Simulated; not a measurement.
Method: DFT PBE, scalar-relativistic, plane waves, PAW. All cells share a 420 eV cutoff and Γ-centred k meshes spaced about 0.3 Å⁻¹ or finer (0.25 for metals, 2π included). No spin polarisation.

Temperature and zero-point effects are left out.

Compare these two cells of ScBSb3, each relaxed at this level.

1.

```
Sc B Sb
1.0
     3.80150    2.19480    4.44976
    -3.80150    2.19480    4.44976
     0.00000   -4.38959    4.44976
Sc B Sb
2 2 6
Direct
  0.24402 0.24402 0.24402
  0.75599 0.75599 0.75599
  0.93827 0.93827 0.93827
  0.06173 0.06173 0.06173
  0.73818 0.16222 0.35534
  0.64466 0.26182 0.83778
  0.26182 0.83778 0.64466
  0.35534 0.73818 0.16222
  0.16222 0.35534 0.73818
  0.83778 0.64466 0.26182
```

2.

```
Sc B Sb
1.0
     4.39566    2.53783    3.33917
    -4.39566    2.53783    3.33917
     0.00000   -5.07567    3.33917
Sc B Sb
2 2 6
Direct
  0.00000 0.00000 0.00000
  0.50000 0.50000 0.50000
  0.25000 0.25000 0.25000
  0.75000 0.75000 0.75000
  0.99334 0.50666 0.25000
  0.25000 0.99334 0.50666
  0.50666 0.25000 0.99334
  0.49334 0.75000 0.00666
  0.75000 0.00666 0.49334
  0.00666 0.49334 0.75000
```

Question: Which form is favoured at zero pressure, and by what margin per atom?

Answer: Cell 1 is lower, by 52 meV/atom. Cell 1 has space group R-3 (No. 148), 22.3 Å³/atom and no gap on its mesh; cell 2 has space group R-3c (No. 167), 22.3 Å³/atom and no gap. The shortest distance is 1.65 Å (B–B) in cell 1 and 2.26 Å (B–Sb) in cell 2. Cell 1 holds B–B pairs (shortest 1.65 Å); cell 2 holds Sb–Sb chains (shortest 3.04 Å). In cell 1, Sc is surrounded by 1 B at 2.43 Å and 9 Sb at 3.07–3.22 Å; B is surrounded by 1 B at 1.65 Å, 3 Sb at 2.42 Å and 1 Sc at 2.43 Å; Sb has 1 B at 2.42 Å, 3 Sc at 3.07–3.22 Å, 1 B at 3.10 Å and 2 Sb at 3.11 Å. In cell 2, Sc has 2 B at 2.50 Å and 12 Sb at 3.37–3.42 Å; B is surrounded by 3 Sb at 2.26 Å and 2 Sc at 2.50 Å; around Sb lie 1 B at 2.26 Å, 2 Sb at 3.04 Å and 4 Sc at 3.37–3.42 Å. Both come from trial cells of a structure search.

Spin–orbit coupling, which can matter for Sb, is left out. Trial moments fell under 0.15 μB along the way in R-3 and R-3c; another start might hold them. Cells relaxed within their symmetry can be saddle points.

Wall-clock times, where recorded: PBE single point (2 runs, 10 atoms), 29 to 35 s each on one thread; PBE cell relaxation (2 runs, 10 atoms), 4.5 to 5.4 min each on one thread; PBE phonon run, 14 min on 3 threads. They ran on Arm Neoverse V2. Launch command of the longest: `dft run input.yaml --threads 3 --pin off --max-ram 7680MiB --backend cpu --events-out ev --progress --plain --runs-dir out`. This isn't a like-for-like benchmark. The hosts were shared with other jobs. The program was a development build.
